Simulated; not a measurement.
**PbFCl-type CmIO**

Method: r²SCAN, scalar-relativistic; collinear spin; PAW, 500 eV, 6×6×4 k-mesh, Gaussian smearing of 0.05 eV. The datasets are the program's generated set soft_2.

```cif
data_structure
_symmetry_space_group_name_H-M 'P 1'
_symmetry_Int_Tables_number 1
_cell_length_a 4.0265
_cell_length_b 4.0265
_cell_length_c 9.5770
_cell_angle_alpha 90.000
_cell_angle_beta 90.000
_cell_angle_gamma 90.000
_cell_volume 155.27
loop_
_atom_site_label
_atom_site_type_symbol
_atom_site_fract_x
_atom_site_fract_y
_atom_site_fract_z
_atom_site_occupancy
Cm1 Cm 0.50000 0.00000 0.12184 1
Cm2 Cm 0.00000 0.50000 0.87816 1
O1 O 0.00000 0.00000 0.00000 1
O2 O 0.50000 0.50000 0.00000 1
I1 I 0.50000 0.00000 0.68201 1
I2 I 0.00000 0.50000 0.31799 1
```

The cell came from substitution into a structure type; whether the compound takes it is for experiment to say.

Magnetic state: antiferromagnetic, site spin moments Cm 6.37, -6.37 μB.

Cell and atoms are those of this level's equilibrium.

Path: Γ–X–M–Γ–Z–R–A–Z | X–R | M–A, with Γ = (0.000, 0.000, 0.000), X = (0.000, 0.500, 0.000), M = (0.500, 0.500, 0.000), Z = (0.000, 0.000, 0.500), R = (0.000, 0.500, 0.500), A = (0.500, 0.500, 0.500) in reciprocal vectors of the calculation's cell.

Task: Is it a metal or an insulator, and if it has a gap, where are the band edges on this path?

Result: An insulator with a gap of 3.43 eV on the path, the valence band topping at R and the conduction band bottoming at Γ; the smallest direct gap is 3.56 eV.

Bands as a text map, energy in eV from the Fermi level (dashes), each leg drawn with the same width, + spin up, o spin down, # both:
```
  2.86 |          #       ##          #       #      ##                    
  2.57 |  #        ######## #      ###         ######## ##         ########
  2.29 |###################################################################
  2.00 |###################################################################
  1.71 |###                 ###########    ##           ##      ###        
  1.43 |                                                                   
  1.14 |                                                                   
  0.86 |                                                                   
  0.57 |                                                                   
  0.29 |                                                                   
  0.00 |-------------------------------------------------------------------
 -0.29 |                                                                   
 -0.57 |                                                                   
 -0.86 |                                                                   
 -1.14 |                                                                   
 -1.43 |                                                                   
 -1.71 |#########            #          #####             #########        
 -2.00 |######## #  ####   ################# #  ####    ###################
 -2.29 |####### # ######### ##  ###   ###################    ##############
 -2.57 |################################# #################################
 -2.86 |  ##########       #          ##########    ####  #########        
 -3.14 |###################################################################
 -3.43 |  ##### #############        ###### #############          ########
 -3.71 |   ##      ##  #####      #######      ##  #######                 
 -4.00 | ## ############### #  ###      ###############   #################
 -4.29 |###       ######   ############  ###########   ###       ##########
 -4.57 | ####   ### #   #   #         ###   #####   #   #                  
 -4.86 |     #### ##########             ###############  #################
        Γ      X      M      Γ      Z      R      A      ZX       RM      A
```

Formal charges Cm³⁺, O²⁻, I⁻ leave Cm³⁺ with an open 5f⁷ shell. A part-filled shell gives a gap only if something splits it: here on each such atom exchange fills one spin channel and leaves the other empty, so the half-filled shell acts almost as a closed one, and the gap is 3.43 eV.

Within 0.6 eV of the edges the projected states are 55 % I 5p at the top of the valence band and 93 % Cm 5f at the bottom of the conduction band. Without a U the empty f levels lie too low, so this edge is partly the functional's doing; with a U it could pass to the Cm d band and the gap widen.

It took about 7 core-minutes on a shared host.

Semilocal functionals without a U place occupied f levels too high and empty ones too low, so gaps that touch them come out too small. Scalar-relativistic only: spin–orbit splittings of the heavy atoms' levels are missing. The run wasn't fully tested for a lower electronic state. Site moments are of spin, integrated over atomic spheres. The structure is layered, and this functional has no dispersion term, so the layers' spacing is poorly fixed, often too long, and so is what hangs on it.
